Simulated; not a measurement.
## Ge, A15: geometry optimisation

Method: DFT, PBE, plane waves (420 eV) with PAW, scalar-relativistic.

k-point mesh 5×5×5, Fermi-Dirac smearing 0.1 eV, no spin polarisation. Cell and atoms relax.

Starting structure:

```
CELL_PARAMETERS angstrom
5.35904 0.00000 0.00000
0.00000 5.35904 0.00000
0.00000 0.00000 5.35904
ATOMIC_POSITIONS crystal
Ge 0.00000 0.00000 0.00000
Ge 0.50000 0.50000 0.50000
Ge 0.25000 0.00000 0.50000
Ge 0.75000 0.00000 0.50000
Ge 0.50000 0.25000 0.00000
Ge 0.50000 0.75000 0.00000
Ge 0.00000 0.50000 0.25000
Ge 0.00000 0.50000 0.75000
```

Q: The pressure at the start is 2.4 GPa. By how much does the volume change?

A: From 19.24 to 19.93 Å³ per atom, 3.6 %. The final cell has a = 5.423 Å.

Q: How much energy does the relaxation gain?

A: 5.0 meV per atom.

Path of the relaxation (the plane waves are chosen anew near the end, which can shift the energy a little):

| step | E − E(final) (meV/atom) | V (Å³/atom) | P (GPa) | max force (eV/Å) |
| --- | --- | --- | --- | --- |
| 0 | 4.96 | 19.238 | 2.37 | 0.000 |
| 1 | 2.32 | 20.403 | -1.40 | 0.000 |
| 2 | 0.14 | 19.955 | -0.08 | 0.000 |
| 3 | 0.13 | 19.931 | 0.00 | 0.000 |
| 4 | 0.00 | 19.931 | 0.00 | 0.000 |

The PBE relaxation behind this (8 atoms in its input) needed 24 s on 2 threads (processor not recorded). The program was a development build.
